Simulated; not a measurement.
HfGe3O8 on the sites of monoclinic HfO2 (relaxed group P2) at its r2SCAN geometry, run in a plane-wave code at 3 levels of theory. Non-magnetic throughout. Whether this structure exists isn't addressed.

The PBE+SOC input:
```yaml
crystal:
  lattice:
    - [4.8730606064, 0.1141578432, 0.3957290027]
    - [0.1151679992, 4.5286021685, 0.013917486]
    - [-0.4333296523, -0.0053443967, 5.3367166359]
  atoms:
    - { symbol: Hf, position: [0.2500066578, 0.4999938583, 0.6932991636] }
    - { symbol: Ge, position: [0.7500023182, 0.9999943206, 0.8415949197] }
    - { symbol: Ge, position: [0.7500004769, 0.4999990723, 0.330136858] }
    - { symbol: Ge, position: [0.2500021105, 3.3268e-06, 0.167741256] }
    - { symbol: O, position: [0.4379975122, 0.8025286522, 0.8969578324] }
    - { symbol: O, position: [0.6018268199, 0.2644409716, 0.6031239604] }
    - { symbol: O, position: [0.5676755533, 0.2476116844, 0.1042681377] }
    - { symbol: O, position: [0.4218423749, 0.7337000751, 0.3792506885] }
    - { symbol: O, position: [0.0781593551, 0.2662982193, 0.3792539964] }
    - { symbol: O, position: [0.9323147862, 0.7523963047, 0.1042758176] }
    - { symbol: O, position: [0.898179106, 0.7355509767, 0.6031309917] }
    - { symbol: O, position: [0.0619929291, 0.1974825381, 0.896966378] }
kpoints:
  mp_grid: { grid: [6, 6, 6] }
  band_path:
    path:
      - [0.0, 0.0, 0.0]
      - [6.3998e-06, 0.0, -0.5]
      - [-0.4999936002, 0.0, -0.5]
      - [-0.5, 0.0, 0.0]
      - [-0.5, -0.5, -4.028e-06]
      - [-0.4999936002, -0.5, -0.500004028]
      - [6.3998e-06, -0.5, -0.500004028]
      - [0.0, -0.5, -4.028e-06]
      - [0.083333, 0.229167, 0.0]
    npoints: 1
hamiltonian:
  xc: pbe
scf:
  occupations: { method: fixed }
  n_extra_bands: 14
magnetization:
  noncollinear: true
  spin_orbit: true
output:
  forces: true
  stress: true
  eigenvalues: true
  write_density: true
  write_potential: true
  elf: true
  volumetric_format: npy
```

Main results, then, where recorded, the levels near the gap in eV from the Fermi energy (columns number the bands from 0), one row a point of the path (Γ, Z, D, B, A, E, C₂, Y₂, (0.083, 0.229, 0)):
```
Crystal: 12 atoms, lattice volume = 118.477 Å³
Symmetry: 1 space group operations + 1 with time reversal
Magnetic group: BNS 1.2 (UNI 2)
```
```
Basis set: ecut = 420 eV, 2323 PW (Γ)
k-points: 112 of 216 (time reversal used)
SCF 1 converged in 12 iterations: F = -33168.672178 eV  dr2 = 7.55e-8
Free energy (F): -33168.672178 eV
Fermi energy:    11.109954 eV
--- Forces (eV/Å), atoms counted from 1 ---
  atom   1  Hf    -0.00525    -0.00006      0.06370
  atom   2  Ge    -0.00189      0.00004      0.02220
  atom   3  Ge      0.00901      0.00013    -0.11104
  atom   4  Ge    -0.00598    -0.00005      0.07250
  atom   5  O     -0.10463    -0.23958    -0.09817
  atom   6  O     -0.12860      0.01285    -0.10928
  atom   7  O     -0.07921      0.08861    -0.09754
  atom   8  O     -0.08381    -0.03939      0.24878
  atom   9  O       0.04261      0.03880      0.25904
  atom  10  O       0.09411    -0.08839    -0.08357
  atom  11  O       0.14455    -0.01267    -0.08715
  atom  12  O       0.11909      0.23970    -0.07961
--- Stress (GPa, compression-positive) ---
        9.753525      -0.054044       0.061224
       -0.054044       9.040825      -0.004401
        0.061224      -0.004401       9.006638
  P = ⅓ Tr σ = 9.2670 GPa (92.670 kbar)
```

With PBE+SOC the valence top lies at k = (0.083, 0.229, 0) and the conduction bottom at Γ, 2.77 eV higher; the smallest vertical gap, at Γ, is 2.78 eV. Least and direct gap differ so little that the kind isn't settled.

Problem. In the first input these blocks are replaced (the band path and keys that only write files left aside):
```yaml
hamiltonian:
  xc: r2scan
scf:
  occupations: { method: fixed }
  n_extra_bands: 7
```
(magnetization left out)
What comes out?

Solution.
```
Basis set: ecut = 500 eV, 3013 PW (Γ)
k-points: 112 of 216 (time reversal used)
SCF 1 converged in 9 iterations: F = -33196.480031 eV  dr2 = 1.00e-8
Free energy (F): -33196.480031 eV
Fermi energy:    10.672408 eV
--- Forces (eV/Å), atoms counted from 1 ---
  atom   1  Hf    -0.00011      0.00000      0.00029
  atom   2  Ge    -0.00023      0.00007      0.00193
  atom   3  Ge      0.00015      0.00002    -0.00194
  atom   4  Ge      0.00016      0.00004    -0.00322
  atom   5  O     -0.00062    -0.00031      0.00143
  atom   6  O       0.00040    -0.00011    -0.00090
  atom   7  O     -0.00075      0.00037      0.00038
  atom   8  O     -0.00009    -0.00034      0.00058
  atom   9  O       0.00004      0.00028      0.00051
  atom  10  O       0.00083    -0.00034      0.00052
  atom  11  O     -0.00026      0.00011    -0.00096
  atom  12  O       0.00047      0.00020      0.00142
--- Stress (GPa, compression-positive) ---
        0.033933      -0.010371       0.002426
       -0.010374       0.025635      -0.000766
        0.002425      -0.000767       0.007138
  P = ⅓ Tr σ = 0.0222 GPa (0.222 kbar)
```
```tsv
band_54	band_55	band_56	band_57	band_58	band_59	band_60
-0.547	-0.277	-0.098	0.000	3.446	5.557	6.317
-1.003	-0.698	-0.286	-0.056	4.720	5.958	6.360
-0.706	-0.672	-0.548	-0.344	5.570	5.889	6.249
-0.552	-0.369	-0.352	-0.309	5.142	5.180	5.659
-0.565	-0.509	-0.500	-0.256	5.056	5.704	5.979
-0.926	-0.893	-0.598	-0.539	5.734	5.745	5.995
-0.877	-0.772	-0.550	-0.313	5.357	5.771	6.369
-0.402	-0.361	-0.243	-0.107	4.953	5.922	6.298
-0.693	-0.538	-0.244	0.006	4.226	5.807	6.076
```
The r2SCAN gap is indirect, 3.44 eV (k = (0.083, 0.229, 0) to Γ), below the direct gap of 3.45 eV at Γ. Least and direct gap differ so little that the kind isn't settled. The mean stress is close to zero (0.02 GPa).

Problem. Another run on the same cell gave
```
Basis set: ecut = 420 eV, 2323 PW (Γ)
k-points: 36 of 64 (time reversal used)
SCF 1 stopped early in 3 iterations: F = -33149.762685 eV  dr2 = 6.29e-4
SCF 2 stopped early in 8 iterations: F = -33150.180015 eV  dr2 = 7.49e-6
hybrid outer 1: dexx = +7.926e-2 eV, tail = 1.38e-3 eV
SCF 3 converged in 6 iterations: F = -33150.179581 eV  dr2 = 1.46e-9
hybrid outer 2: dexx = +5.414e-6 eV, tail = 3.69e-7 eV, Δε = 8.25e-3 eV, ΔF = 1.02e-2 eV/Å
SCF 4 converged in 2 iterations: F = -33150.179581 eV  dr2 = 1.14e-9
hybrid outer 3: dexx = +4.276e-9 eV, tail = 3.35e-9 eV, Δε = 1.44e-4 eV, ΔF = 2.27e-4 eV/Å
Free energy (F): -33150.179581 eV
Fermi energy:    9.437814 eV
--- Forces (eV/Å), atoms counted from 1 ---
  atom   1  Hf      0.00832      0.00010    -0.10357
  atom   2  Ge      0.00027      0.00007    -0.00416
  atom   3  Ge      0.00156      0.00004    -0.01936
  atom   4  Ge      0.00145      0.00007    -0.01897
  atom   5  O       0.02274      0.10619      0.07831
  atom   6  O       0.04186      0.01068      0.03268
  atom   7  O       0.01548    -0.04592      0.03791
  atom   8  O       0.03637    -0.01774    -0.06579
  atom   9  O     -0.02523      0.01783    -0.07084
  atom  10  O     -0.02125      0.04588      0.03502
  atom  11  O     -0.04660    -0.01073      0.02547
  atom  12  O     -0.03496    -0.10646      0.07332
--- Stress (GPa, compression-positive) ---
       -1.096423      -0.079480      -0.010285
       -0.079480      -0.926870      -0.006307
       -0.010285      -0.006307      -0.968655
  P = ⅓ Tr σ = -0.9973 GPa (-9.973 kbar)
```
```tsv
band_54	band_55	band_56	band_57	band_58	band_59	band_60
-0.493	-0.283	-0.082	0.000	5.324	7.590	8.395
-0.982	-0.689	-0.277	-0.060	6.708	7.994	8.451
-0.727	-0.711	-0.552	-0.378	7.614	7.948	8.333
-0.560	-0.391	-0.360	-0.277	7.137	7.166	7.700
-0.617	-0.579	-0.517	-0.265	7.031	7.737	8.004
-0.982	-0.962	-0.651	-0.598	7.779	7.780	8.049
-0.855	-0.761	-0.597	-0.373	7.382	7.823	8.462
-0.421	-0.386	-0.242	-0.125	6.926	7.932	8.370
-0.706	-0.502	-0.267	0.001	6.144	7.860	8.098
```
Which level of theory gave it?

Solution. It is PBE0, judged by the exchange loop and the size of the gap (a near hybrid could fit too), on 4×4×4; the blocks that differ from the first input, but for the band path:
```yaml
kpoints:
  mp_grid: { grid: [4, 4, 4] }
hamiltonian:
  xc: pbe0
scf:
  occupations: { method: fixed }
  n_extra_bands: 7
```
(magnetization left out)
The PBE0 gap is indirect, 5.323 eV (k = (0.083, 0.229, 0) to Γ), below the direct gap of 5.324 eV at Γ. Least and direct gap differ so little that the kind isn't settled. The mean pressure at these positions is -1.0 GPa, compression counted positive. (The program warns that its thresholds are loose for a hybrid's stress.)

The hybrids run on coarser meshes, which limits their stresses and small splittings of levels.

Totals of different functionals, or with and without spin-orbit coupling, can't be compared.

Only the levels marked +SOC include spin-orbit coupling.

Timing: 6 timed runs behind this (inputs of 12 atoms) took 13 s to 2.7 min of wall time each (median 27 s), on one NVIDIA H100 GPU, with 2 threads of AMD EPYC 7R13 (Zen 3). Of these: r2SCAN single point, 13 s; PBE band structure, 19 s; r2SCAN relaxation, 28 s; PBE relaxation, 2.4 min; PBE0 single point, 2.7 min. This isn't a like-for-like benchmark. The hosts were shared, and the program was a development build.
